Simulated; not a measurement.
**A trial form of LiC₆**

The calculation used DFT PBE, scalar-relativistic, plane waves, PAW. Cutoff 420 eV, Gaussian smearing, Γ-centred meshes. Cell and atoms relax first on a coarse mesh and then on a finer one. In between, the cell is made exact in the group found at 0.06 Å. In metals the finer mesh still leaves noise of several meV/atom or more. The steps can't lower the symmetry of their start. No spin polarisation in the relaxation; trial moments died out in a coarse test.

A trial structure of LiC₆ was built thus: random cell by space group and Wyckoff sites (P-62m, No. 189). The dimensions are guesses.

```cif
data_structure
_symmetry_space_group_name_H-M 'P-62m'
_symmetry_Int_Tables_number 189
_cell_length_a 4.6150
_cell_length_b 4.6150
_cell_length_c 4.3294
_cell_angle_alpha 90.000
_cell_angle_beta 90.000
_cell_angle_gamma 120.000
_cell_volume 79.86
loop_
_atom_site_label
_atom_site_type_symbol
_atom_site_symmetry_multiplicity
_atom_site_Wyckoff_symbol
_atom_site_fract_x
_atom_site_fract_y
_atom_site_fract_z
_atom_site_occupancy
Li1 Li 1 b 0.00000 0.00000 0.50000 1
C1 C 3 g 0.40005 0.00000 0.50000 1
C2 C 3 f 0.77723 0.00000 0.00000 1
```

Energies over the elements count from the elements' standard structures at the same level, with no fitted energy shifts.

Task: Describe the relaxed structure.

Result: The symmetry stays P-62m (No. 189). The volume per atom grows by 44.7 %, from 11.4 to 16.5 Å³. The shortest distance goes from 1.78 Å (C–C) to 1.29 Å (C–C). The ratio c/a of the conventional cell changes by a factor of 0.38. The energy falls by about 3.2 eV/atom (the start's value is from the coarse mesh). The end is written in a standard setting, so origin, axes and order of atoms can differ from the start's. Conventional cell: a = 7.183 Å, c = 2.585 Å. Li is surrounded by 3 C at 2.19 Å, 6 C at 2.49 Å and 2 Li at 2.59 Å; C on its first site is surrounded by 2 C at 1.29 Å and 1 Li at 2.19 Å; C on its second site is surrounded by 2 C at 1.29 Å and 2 Li at 2.49 Å.

Space group P-62m (No. 189). a = 7.183 Å, b = 7.183 Å, c = 2.585 Å, α = 90.00°, β = 90.00°, γ = 120.00°
```
atom  site  symmetry       x       y       z
  Li    1b      -62m  0.0000  0.0000  0.5000
   C    3g       m2m  0.6951  0.0000  0.5000
   C    3f       m2m  0.7033  0.0000  0.0000
```

Task: Give its energy and gap.

Result: The energy over the elements is +0.66 eV/atom. The gap on the 6×6×14 mesh of the 7-atom cell is 0 eV (a metal).

The separate elements lie lower, so it is unstable against them.

The last run used Gaussian smearing of 0.10 eV. No dispersion correction is applied, so the spacing and binding between layers, chains or molecules are poorly described. An odd number of electrons in the primitive cell allows no gap without spin; a larger cell or a magnetic state could open one. The reference form of C is held partly by dispersion forces, which this level lacks. A structure relaxed within its symmetry needn't be a true minimum.

Wall time of the runs with 7 atoms in the input, where recorded: PBE single point (3 runs), 1.2 to 6 s each; PBE cell relaxation (4 runs), 12 s to 2 min each. They ran on one thread of AMD EPYC 9R45 (Zen 5). Launch command: `dft run input.yaml --threads 1 --pin off --max-ram 2560MiB --backend cpu --events-out ev --progress --plain --runs-dir out`. Each time covers all that its run computed. The hosts were shared with other jobs. The program was a development build.
